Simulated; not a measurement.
## Two states of Mn$_{2}$GaSb

```
CELL_PARAMETERS angstrom
4.75167 0.00000 0.00000
2.44283 -4.15178 0.00000
0.00000 0.00000 20.09391
ATOMIC_POSITIONS crystal
Mn 0.44187 0.45697 0.54289
Mn 0.83992 0.76038 0.42301
Sb 0.79566 0.82195 0.57699
Ga 0.15990 0.11413 0.48972
```

Level: PBEsol, dipole correction along c; 420 eV; 5×4×1 (shifted by 0, 0.5, 0 steps) mesh; fermi-dirac occupations (width 0.1 eV); the program, fixed geometry.

State A: Mn1 up, Mn2 down (collinear spin). State B: Mn1 up, Mn2 up (collinear spin).

Task: Compare the two self-consistent states.

Result: State B is lower by 3.5 meV an atom at zero smearing; in free energy at this smearing B lies -2.0 meV an atom from A. So small a gap isn't resolved on this mesh where a state is a metal.

```csv
state,free energy (meV/atom),largest moment in a small sphere (μB),net moment (μB/cell),gap on mesh (eV),pressure (GPa),largest force (eV/Å)
A,2.0,4.51,1.05,metal,-2.3,1.41
B,0.0,4.46,8.68,metal,-2.3,1.43
```

Origin: a slab in vacuum, so it need not be a known compound. Caveats: the exchange-correlation potential is rough where the density is thin; the k mesh is coarse if the cell is a metal; stress is the mean over slab and vacuum.

Of two timed runs behind this (inputs of 4 atoms), the shorter took 2.1 min of wall time and the longer 2.3 min, on one thread (processor not recorded). The program was a development build.
